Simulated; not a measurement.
# Property card for NdP₂

Method: DFT PBE, scalar-relativistic, plane waves, PAW, and for the lanthanide a 4f-in-core norm-conserving potential.

Plane waves to 660 eV, a k mesh through Γ of 12×12×12 on the computed 3-atom cell and Gaussian smearing (0.10 eV); no spin polarisation.

The structure is relaxed at this level of theory with its symmetry kept, and needn't be the ground state of this composition.

Space group P6/mmm (No. 191). a = 4.219 Å, b = 4.219 Å, c = 3.921 Å, α = 90.00°, β = 90.00°, γ = 120.00°
```csv
atom,site,symmetry,x,y,z
Nd,1a,6/mmm,0.0000,0.0000,0.0000
P,2d,-6m2,0.3333,0.6667,0.5000
```

* Space group: P6/mmm (No. 191)
* Volume per atom: 20.15 Å³
* Kohn–Sham band gap: none (metal)
* Density of states at the Fermi level: 1.3 states/eV per cell

Spin-orbit coupling is left out, which matters for the bands of heavy elements.

The cell was found from a structure generator's guess, not taken from experiment.

The lanthanide is trivalent by construction, without f bands, f moments or other valences.

Wall time of the runs with 3 atoms in the input, where recorded: PBE single point, 67 s; PBE cell relaxation, 3.7 min. They ran on one thread of Intel Xeon at 2.5 GHz (Skylake/Cascade Lake). The times give a sense of scale, and aren't a controlled comparison. The hosts were shared, so the times are rough. The program was a development build.
